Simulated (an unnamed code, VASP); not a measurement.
# Ni in VASP and in the unnamed code

```xyz
1
Lattice="-1.4114 1.4114 1.4114 1.4114 -1.4114 1.4114 1.4114 1.4114 -1.4114" Properties=species:S:1:pos:R:3 pbc="T T T"
Ni    0.0000    0.0000    0.0000
```

Alike in both runs: task single point; functional PBEsol; k mesh 18 × 18 × 18; occupations fermi-dirac, width 0.1 eV; no spin polarisation.

```csv
,VASP,unnamed code
version,VASP 6.6.1,unnamed code
potentials or method,"VASP PAW PBE potentials, release 64 (Ni)","plane waves (420 eV) with PAW, scalar-relativistic"
plane-wave cutoff (eV),520,420
valence electrons in the cell,10,18
```

```tsv
	VASP	unnamed code	unnamed code less VASP
pressure (GPa)	-14.3	-14.5	-0.23
```

The two sets of potentials don't hold the same shells in valence. The unnamed code warned: «pseudo_functional_mismatch».

Caveats: the PAW data sets were made with another functional, which shifts forces and pressure a little (VASP); the run has no spin polarisation. Spin polarisation is off, so any magnetic state and its effect on volume and gap are missing.
